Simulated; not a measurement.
**Ligand exchange: C3H8S + AlH2(SH) → C3H8S2 + AlH3**

Species: C3H8S (1-propanethiol) `CCCS`, singlet; AlH2(SH), singlet; C3H8S2 (1,3-propanedithiol) `SCCCS`, singlet; AlH3 `[AlH3]`, singlet. The partners trade H for SH: C–H and Al–SH bonds give way to C–SH and Al–H.

Shapes, held fixed at every level: PBE0-D4/def2-TZVP. Flexible molecules stand in one conformer, not always the lowest. Programs: an electronic-structure code. Electronic energies: no zero-point or thermal term.

```
               level                    kind  ΔE (kJ/mol)  less CCSD(T)/CBS estimate core time (sum over the molecules)
r2SCAN-D4/def2-TZVPP                meta-GGA       +181.9                       +6.5                               49 s
  wB97M-V/def2-TZVPP  range-separated hybrid       +173.8                       -1.6                            1.8 min
  wB97X-V/def2-TZVPP  range-separated hybrid       +170.9                       -4.5                               75 s
   B2PLYP/def2-TZVPP           double hybrid       +177.7                       +2.3                               52 s
      MP2/def2-TZVPP     perturbation theory       +176.3                       +0.9                                  –
  CCSD(T)/def2-TZVPP   coupled cluster or CI       +174.4                       -1.0                             15 min
     CCSD/def2-TZVPP   coupled cluster or CI       +175.2                       -0.2                                  –
CCSD(T)/CBS estimate   coupled cluster or CI       +175.4                        0.0                             21 min
```

The highest level, CCSD(T)/CBS estimate, gives ΔE = +175.4 kJ/mol; the levels span +170.9 to +181.9. The column of differences is taken from that level and isn't an error. No measured value is set beside it here. The CBS estimate extrapolates MP2 from def2-TZVPP and def2-QZVPP and adds CCSD(T) − MP2 in the triple-zeta set, cores frozen. Core time is wall time times threads, on shared x86 and Arm servers, and rough.

Time and hardware: 24 of the runs behind this (inputs of 4 to 13 atoms) took 0.6 s to 2 min of wall time each (median 4.7 s), on 1 to 4 threads of various Arm Neoverse and Intel Xeon processors (where recorded). Among them: r2SCAN-D4/def2-TZVPP single point (4 runs), 0.85 to 3.7 s each on 2 to 4 threads; CCSD(T)/def2-TZVPP single point (4 runs), 0.85 to 72 s each on 2 to 4 threads. Launch command of the longest: `dft run in.yaml --threads 4 --pin off --events-out ev --progress --plain --max-ram 10444MiB`. Each time covers all that its run computed. Some hosts were shared, so the times are rough. The program was a development build.
